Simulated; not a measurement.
These are results of DFT PBE, scalar-relativistic, plane waves, PAW, and for the lanthanide a 4f-in-core norm-conserving potential, not measurements. Settings: cutoff 690 eV, Γ-centred meshes spaced at most about 0.3 Å⁻¹, and about 0.25 Å⁻¹ or finer for metals (2π included), Gaussian smearing. No spin polarisation.

Each guess is relaxed in cell and atoms at zero pressure, on a coarse mesh first where it starts far from rest and then on a converged one. The steps can't lower the symmetry of the start, but it can rise. Energies are static (0 K, no zero-point motion).

Two unrelaxed guesses for Sm₃H:

Guess 1.

```
Sm H
1.0
     4.30907    0.00000    0.00000
     0.00000    4.30907    0.00000
     0.00000    0.00000    4.30907
Sm H
3 1
Direct
  0.00000 0.50000 0.50000
  0.50000 0.00000 0.50000
  0.50000 0.50000 0.00000
  0.00000 0.00000 0.00000
```

Guess 2.

```
Sm H
1.0
     1.76154   -2.46808    0.00000
     1.76154    2.46808    0.00000
     0.00000    0.00000    9.93846
Sm H
3 1
Direct
  0.50000 0.50000 0.75904
  0.00000 0.00000 0.50000
  0.50000 0.50000 0.24096
  0.00000 0.00000 0.00000
```

Task: Which guess leads to the lower structure, and by how much?

Result: Guess 2 ends lower, by 0.59 eV/atom. Guess 1: Pm-3m at 20.0 Å³/atom → Pm-3m (Cu3Au (L1_2) type) at 27.1 Å³/atom; Guess 2: Cmmm at 21.6 Å³/atom → Cmmm at 25.6 Å³/atom. Counting Sm atoms around H (those within 1.25 times the shortest such distance or 1.15 times the sum of covalent radii, 1.27 where that leaves under three; the shortest distance is added where it exceeds 1.18 times the sum of covalent radii), the end of guess 1 has H 12 from 3.4 Å and the end of guess 2 has H 4. End of guess 1. Conventional cell: a = 4.770 Å. Around Sm lie 4 H at 3.37 Å and 8 Sm at 3.37 Å; H has 12 Sm at 3.37 Å. End of guess 2. Conventional cell: a = 3.601 Å, b = 6.146 Å, c = 9.251 Å. Sm on a site of symmetry mm2 is surrounded by 2 H at 2.44 Å, 9 Sm at 3.30–3.60 Å, 2 H at 3.49 Å and 2 Sm at 4.28 Å; Sm on a site of symmetry mmm has 10 Sm at 3.48–3.60 Å and 4 Sm at 4.28 Å; around H lie 4 Sm at 2.44 Å.

Ends held by symmetry can be saddle points. With hydrogen, zero-point motion can shift such differences by 10 meV/atom or more.

The lanthanide is trivalent by construction, without f bands, f moments or other valences.
